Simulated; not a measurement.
**CsZrCuSe₃ single point**

The input, for the program (plane waves, PAW):

```yaml
crystal:
  lattice:
    - [8.21273, 0.0, 0.0]
    - [-0.427003, 10.355831, 0.0]
    - [0.0, 0.0, 20.14693646]
  atoms:
    - { symbol: Cs, position: [0.611999, 0.762004, 0.57809963] }
    - { symbol: Cs, position: [0.51735, 0.264979, 0.4762965] }
    - { symbol: Zr, position: [0.027822, 0.998968, 0.43866168] }
    - { symbol: Zr, position: [0.006271, 0.510977, 0.43830471] }
    - { symbol: Cu, position: [0.134731, 0.755847, 0.5334623], spin: 1.0 }
    - { symbol: Cu, position: [0.982788, 0.260434, 0.53483374], spin: 1.0 }
    - { symbol: Se, position: [0.283255, 0.960295, 0.51214929] }
    - { symbol: Se, position: [0.851702, 0.462839, 0.54945323] }
    - { symbol: Se, position: [0.850024, 0.052268, 0.54691424] }
    - { symbol: Se, position: [0.301038, 0.572609, 0.50833974] }
    - { symbol: Se, position: [0.902899, 0.747794, 0.44494603] }
    - { symbol: Se, position: [0.124179, 0.24544, 0.42190037] }
kpoints:
  mp_grid: { grid: [3, 2, 1], shift: [0.5, 0.0, 0.0] }
magnetization:
  spin_polarized: true
scf:
  occupations: { method: methfessel_paxton, width: 0.0551 }
  lower_state_search: "off"
  max_iter: 200
hamiltonian:
  pseudopotentials: { kind: paw }
  xc: lda
efield:
  axis: 3
  dipole_correction: true
basis:
  ecutwfc: 420
  fft_grid_basis: typed
output:
  forces: true
  stress: true
  eigenvalues: true
  bader: true
  populations: true
  elf: true
  write_potential: true
  volumetric_format: npy
  dos:
    e_range: [-12, 8]
    de: 0.05
    projected: { site_lists: { Cs: [Cs], Cu: [Cu], Se: [Se], Zr: [Zr] } }
    method: { smearing: { sigma: 0.1, scheme: gaussian } }
  write_potential_components: true
checkpoint:
  read: saved_state
```

The saved state is an earlier solution for the same cell, perhaps on another mesh. The state carries no moments; the state need not be the lowest.

Output (shortened):

```
SCF iter   1: F=—  Δρ=1.49e-3  dr2=6.20e-3  dr2_m=2.45e-2  M=0.000 μB ∫|m|=0.008 μB  p=-0.205 e·Å  D=-2.16e-2 V/Å  ΔV_dip=0.44 eV  dr2_dipole=2.11e-4  V_vac-E_F(+/−)=4.07/3.63 eV
SCF iter   2: F=—  S|Δr|=    0.00e0  Δρ=1.01e-3  dr2=2.83e-3  dr2_m=1.05e-2  M=0.000 μB ∫|m|=0.004 μB  p=-0.216 e·Å  D=-2.29e-2 V/Å  ΔV_dip=0.46 eV  dr2_dipole=3.88e-5  V_vac-E_F(+/−)=4.07/3.61 eV  κ⁻¹=1.0e0(r=1)
SCF iter   3: F=—  S|Δr|=    0.00e0  Δρ=7.03e-4  dr2=1.01e-3  dr2_m=5.17e-3  M=0.000 μB ∫|m|=0.002 μB  p=-0.215 e·Å  D=-2.27e-2 V/Å  ΔV_dip=0.46 eV  dr2_dipole=4.45e-5  V_vac-E_F(+/−)=4.06/3.61 eV  defer=8  κ⁻¹=1.4e-1(r=2)
SCF iter   4: F=—  S|Δr|=    0.00e0  Δρ=4.73e-4  dr2=2.10e-4  dr2_m=2.53e-3  M=0.000 μB ∫|m|=0.001 μB  p=-0.220 e·Å  D=-2.32e-2 V/Å  ΔV_dip=0.47 eV  dr2_dipole=5.61e-11  V_vac-E_F(+/−)=4.07/3.60 eV  defer=20  κ⁻¹=7.2e-3(r=3)
SCF iter   5: F=—  S|Δr|=    0.00e0  Δρ=2.86e-4  dr2=2.14e-5  dr2_m=1.24e-3  M=0.000 μB ∫|m|=0.001 μB  p=-0.222 e·Å  D=-2.35e-2 V/Å  ΔV_dip=0.47 eV  dr2_dipole=1.37e-7  V_vac-E_F(+/−)=4.07/3.59 eV  defer=37  κ⁻¹=1.8e-3(r=4)
SCF iter   6: F=—  S|Δr|=    0.00e0  Δρ=1.97e-4  dr2=5.24e-6  dr2_m=6.07e-4  M=0.000 μB ∫|m|=0.001 μB  p=-0.222 e·Å  D=-2.35e-2 V/Å  ΔV_dip=0.47 eV  dr2_dipole=1.24e-7  V_vac-E_F(+/−)=4.07/3.59 eV  defer=44  κ⁻¹=1.9e-4(r=5)
SCF iter   7: F=—  S|Δr|=    0.00e0  Δρ=1.38e-4  dr2=1.36e-6  dr2_m=2.98e-4  M=0.000 μB ∫|m|=0.000 μB  p=-0.222 e·Å  D=-2.34e-2 V/Å  ΔV_dip=0.47 eV  dr2_dipole=3.82e-10  V_vac-E_F(+/−)=4.07/3.59 eV  defer=44  κ⁻¹=1.7e-4(r=6)
SCF iter   8: F=—  S|Δr|=    0.00e0  Δρ=9.70e-5  dr2=3.53e-7  dr2_m=1.46e-4  M=0.000 μB ∫|m|=0.000 μB  p=-0.222 e·Å  D=-2.34e-2 V/Å  ΔV_dip=0.47 eV  dr2_dipole=6.22e-9  V_vac-E_F(+/−)=4.07/3.59 eV  defer=44
SCF iter   9: F=—  S|Δr|=    0.00e0  Δρ=6.80e-5  dr2=1.75e-7  dr2_m=7.19e-5  M=0.000 μB ∫|m|=0.000 μB  p=-0.222 e·Å  D=-2.34e-2 V/Å  ΔV_dip=0.47 eV  dr2_dipole=1.95e-9  V_vac-E_F(+/−)=4.07/3.59 eV  κ⁻¹=1.0e0(r=1)
SCF iter  10: F=—  S|Δr|=    0.00e0  Δρ=4.16e-6  dr2=1.19e-6  dr2_m=2.03e-8  M=0.000 μB ∫|m|=0.000 μB  p=-0.222 e·Å  D=-2.34e-2 V/Å  ΔV_dip=0.47 eV  dr2_dipole=5.42e-8  V_vac-E_F(+/−)=4.07/3.59 eV  κ⁻¹=1.1e-2(r=2)
SCF iter  11: F=-64580.9083 eV  S|Δr|=    0.00e0  Δρ=8.59e-7  dr2=2.19e-8  dr2_m=3.99e-9  M=0.000 μB ∫|m|=0.000 μB  p=-0.222 e·Å  D=-2.34e-2 V/Å  ΔV_dip=0.47 eV  dr2_dipole=7.97e-10  V_vac-E_F(+/−)=4.07/3.59 eV  κ⁻¹=2.2e-4(r=3)
SCF iter  12: F=-64580.9083 eV  S|Δr|=    0.00e0  Δρ=6.36e-7  dr2=6.99e-9  dr2_m=2.56e-9  M=0.000 μB ∫|m|=0.000 μB  p=-0.222 e·Å  D=-2.34e-2 V/Å  ΔV_dip=0.47 eV  dr2_dipole=4.31e-12  V_vac-E_F(+/−)=4.07/3.59 eV  κ⁻¹=9.4e-5(r=4)
SCF iter  13: F=-64580.9083 eV  S|Δr|=    0.00e0  Δρ=3.18e-7  dr2=1.76e-9  dr2_m=1.13e-9  M=0.000 μB ∫|m|=0.000 μB  p=-0.222 e·Å  D=-2.34e-2 V/Å  ΔV_dip=0.47 eV  dr2_dipole=1.55e-12  V_vac-E_F(+/−)=4.07/3.59 eV  κ⁻¹=2.7e-5(r=5)
SCF iter  14: F=-64580.9083 eV  S|Δr|=    0.00e0  Δρ=2.05e-7  dr2=7.47e-10  dr2_m=5.32e-10  M=0.000 μB ∫|m|=0.000 μB  p=-0.222 e·Å  D=-2.34e-2 V/Å  ΔV_dip=0.47 eV  dr2_dipole=1.49e-11  V_vac-E_F(+/−)=4.07/3.59 eV  κ⁻¹=4.9e-6(r=6)
SCF iter  15: F=-64580.9083 eV  S|Δr|=    0.00e0  Δρ=4.35e-8  dr2=6.37e-11  dr2_m=1.94e-11  M=0.000 μB ∫|m|=0.000 μB  p=-0.222 e·Å  D=-2.34e-2 V/Å  ΔV_dip=0.47 eV  dr2_dipole=2.34e-14  V_vac-E_F(+/−)=4.07/3.59 eV
Magnetization: 0.0000 μB (88.0000 up, 88.0000 down)
Absolute magnetization: 0.0000 μB (∫|ρ↑−ρ↓|, with the PAW one-centre terms)
Spin contamination: 0.0000 ħ² per cell (⟨S²⟩ above its minimum at these occupations)
Per-site moments (μB) at R_I (Å): [(1.311e-8, 1.4252), (5.133e-9, 1.4058), (-6.821e-7, 1.0775), (-9.390e-7, 1.0775), (4.608e-7, 1.0055), (4.597e-7, 0.9856), (3.538e-7, 1.0062), (3.622e-7, 0.9962), (2.959e-7, 0.9856), (4.078e-7, 1.0055), (2.447e-7, 1.0756), (2.393e-7, 1.0569)]
Free energy (F): -64580.9083 eV
Harris-Foulkes:  -64580.9083 eV  (|F-HF|=2.91e-11)
Internal energy: -64580.9083 eV  (E = F + TS)
E sigma→0 (E₀):  -64580.9083 eV
Fermi energy:    -1.5446 eV
Dipole field:    D = -0.0234 V/Å  (p = -0.2218 e·Å, saw-weighted, corrected)
Work function:   Φ+ = 4.0656 eV   Φ− = 3.5937 eV
Levels:          The Fermi level and band energies are counted from a zero that moves with the ramp; work functions are not
--- Stress (GPa, compression-positive) ---
       -1.3522       0.1232      -0.0881
        0.1232      -1.9892      -0.1630
       -0.0881      -0.1630      -1.4628
  P = ⅓ Tr σ = -1.6014 GPa (-16.014 kbar)
--- Bader charges: 12 sites ---
  site symbol  charge [e]  shift [e]    m [muB]
     0     Cs      0.8156     0.0000     0.0000
     1     Cs      0.7992     0.0000     0.0000
     2     Zr      1.6313     0.0006     0.0000
     3     Zr      1.5973     0.0005     0.0000
     4     Cu      0.2854     0.0022     0.0000
     5     Cu      0.2801     0.0020     0.0000
     6     Se     -0.8184     0.0010     0.0000
     7     Se     -0.7909     0.0009     0.0000
     8     Se     -0.8464     0.0007     0.0000
     9     Se     -0.8573     0.0008     0.0000
    10     Se     -1.0293     0.0010     0.0000
    11     Se     -1.0667     0.0010     0.0000
```

Absolute energies hang on the potentials; compare differences alone.

Origin: a slab in vacuum, so it need not be a known compound. Caveats: the exchange-correlation potential is rough where the density is thin; atoms or cell far from equilibrium; stress is the mean over slab and vacuum.

Timing: the run behind this (12 atoms in its input) took 1.8 min of wall time on 4 threads (processor not recorded). The program was a development build.
